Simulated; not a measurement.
**Energy, volume and coordination in Si3N2**

Method: DFT PBE, scalar-relativistic, plane waves, PAW. All cells share a 420 eV cutoff and Γ-centred k meshes spaced at most about 0.3 Å⁻¹ (about 0.25 or finer for metals, 2π included). No spin polarisation.

These are static total energies at zero pressure. Rows are sorted by volume; energies count from the lowest form computed. Coordination counts N atoms around Si (those within 1.25 times the shortest such distance or 1.15 times the sum of covalent radii; the shortest distance is added where it is long for a bond; a slash parts the counts of unlike sites).

```
row    form    source  atoms       coordination  V (Å³/atom)  gap on mesh (eV)  ΔE (meV/atom)
  1  I4/mmm  invented      5  Si 5/8 from 3.3 Å         10.4                 0            101
  2   P-4m2  invented      5  Si 4 from 3.1 Å/5         10.8                 0            412
  3    R-3m  invented      5  Si 3/6 from 3.0 Å         11.9                 0            178
  4    R-3m  invented      5               Si 2         12.6                 0            778
  5     R32  invented      5               Si 2         13.3                 0              ?
  6   P-3m1  invented      5  Si 3/6 from 3.3 Å         13.4                 0              0
```

The cell of row 5:

Space group R32:H (No. 155). a = 5.274 Å, b = 5.274 Å, c = 8.303 Å, α = 90.00°, β = 90.00°, γ = 120.00°
```csv
atom,site,symmetry,x,y,z
Si,9e,.2,0.3333,0.3397,0.1667
N,6c,3.,0.3333,0.6667,0.8334
```

Question: Estimate the missing energy, and say where the row ranks.

Answer: 0.38 eV/atom, which puts it above row 3 and below row 2. Counting N atoms around Si, row 5 has Si 2 and the lowest form (row 6) has Si 3/6 from 3.3 Å.

An observed structure of this formula, if there is one, may be missing.

For metals, differences of a few meV/atom aren't resolved. No dispersion correction is applied, so the spacing and binding between layers, chains or molecules are poorly described (P-3m1, R-3m at 11.9 Å³/atom, P-4m2), and this can change margins and order among such cells. Cells relaxed within their symmetry can be saddle points. Some types were kept out of the candidates beforehand, so the set may lack a known form.
